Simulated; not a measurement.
## NbSbO4: Quadrupolar parameters

The cell is a COD entry (perhaps calculated rather than measured), its atoms then relaxed with PBE in this cell.

```cif
data_NbSbO4
_symmetry_space_group_name_H-M 'Pna2_1'
_symmetry_Int_Tables_number 33
_cell_length_a 5.5570
_cell_length_b 4.9320
_cell_length_c 11.7950
_cell_angle_alpha 90.000
_cell_angle_beta 90.000
_cell_angle_gamma 90.000
loop_
_atom_site_label
_atom_site_type_symbol
_atom_site_symmetry_multiplicity
_atom_site_Wyckoff_symbol
_atom_site_fract_x
_atom_site_fract_y
_atom_site_fract_z
Nb Nb 4 a 0.1042 0.9881 0.9983
Sb Sb 4 a 0.4642 0.0422 0.2464
O9 O 4 a 0.3567 0.2866 0.9555
O13 O 4 a 0.1829 0.8355 0.8502
O17 O 4 a 0.4269 0.8020 0.0618
O21 O 4 a 0.1453 0.1639 0.1599
```

One atom of each set is listed.

Level of theory: DFT, r2SCAN, plane waves and PAW, scalar-relativistic, 500 eV cutoff, Γ-centred 4×4×2 k-points, Fermi–Dirac smearing 0.02 eV.

C_Q = eQV_zz/h, which is 24.18 MHz for Q = 1 b and V_zz = 10²¹ V/m²; η = (V_xx − V_yy)/V_zz.

93Nb: I = 9/2, Q = -320.0 mb; Sb-123: I = 7/2, Q = -692.0 mb; 17O: I = 5/2, Q = -25.58 mb. Quadrupole moments are those of Pyykkö's year-2017 table.

| site | atoms | first shell | V_zz (10²¹ V/m²) | η | C_Q (MHz) |
| --- | --- | --- | --- | --- | --- |
| Nb | 4 | 6 O at 1.84–2.15 Å | 6.38 | 0.64 | -49.4 |
| Sb | 4 | 3 O at 2.04–2.13 Å; also 2 O at 2.39–2.49 Å | -32.0 | 0.22 | 536 |
| O9 | 4 | 2 Nb at 1.84–2.10 Å, angle 149°; also 2 Sb at 3.12–3.29 Å | 1.49 | 0.90 | -0.922 |
| O13 | 4 | 1 Nb at 1.95 Å, 1 Sb at 2.06 Å, angle 135°; also 1 Sb at 2.39 Å | 5.95 | 0.76 | -3.68 |
| O17 | 4 | 2 Nb at 1.89–2.15 Å, angle 128°; also 1 Sb at 2.49 Å | -2.13 | 0.40 | 1.32 |
| O21 | 4 | 2 Sb at 2.04–2.13 Å, 1 Nb at 2.11 Å | -7.75 | 0.86 | 4.79 |

At Sb V_zz stands upright on the plane through its three neighbours (within 12°).

The largest force is 0.6 eV/Å, so the atoms aren't at the calculated equilibrium and relaxing them would move these values. Without spin–orbit coupling (the program notes it for Nb and Sb) the gradients can shift by some per cent, and by up to a factor of two, as the program warns. With these PAW files V_zz is typically within 2 to 3 % of all-electron values, but misses above 10 % occur on Sb.

Timing: the run behind this (24 atoms in its input) needed 3.1 min of wall time on one thread of Arm Neoverse V2. The command was `dft run input.yaml --threads 1 --pin off --max-ram 3072MiB --backend cpu --events-out ev --progress --plain --runs-dir out`. The host was shared, and the program was a development build.
